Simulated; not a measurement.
# Is this Zn2CdO3 structure stable?

It was reached by relaxing an invented guess, and it needn't be the stable form of this composition.

The calculation used an electronic-structure code, DFT PBE, scalar-relativistic, plane waves, PAW. Cutoff 420 eV, Γ-centred 12×12×4 mesh (6-atom cell), Gaussian smearing of 0.01 eV, no spin polarisation.

```
Zn Cd O
1.0
     3.35849    0.00000    0.00000
    -1.67924    2.90854    0.00000
     0.00000    0.00000    8.41730
Zn Cd O
2 1 3
Direct
  0.66667 0.33333 0.34546
  0.33333 0.66667 0.65630
  0.00000 0.00000 0.00657
  0.00000 0.00000 0.27055
  0.66667 0.33333 0.58147
  0.33333 0.66667 0.88965
```

Energies over the elements count from the elements' standard structures at the same level (O₂ as a molecule), with no fitted energy shifts.

Task: These tests were run: energy against the elements; phonons at Γ. What do they show?

Result:

| test | result |
| --- | --- |
| energy against the elements | −1.238 eV/atom |
| phonons at Γ | lowest optical mode 50 cm⁻¹ |

It fails none of these tests. Whether a mixture of other phases lies lower isn't tested here. Phonons away from Γ weren't computed.

The run for the phonons used a 12×12×4 k mesh.

Wall times, where recorded: PBE single point (2 runs, 6 atoms), 6.7 to 34 s each; PBE cell relaxation (2 runs, 6 atoms), 48 s to 2.5 min each; PBE phonon run, 18 min. They ran on one thread of AMD EPYC (Zen 3). The times give a sense of scale, and aren't a controlled comparison. The hosts were shared, and the program was a development build.
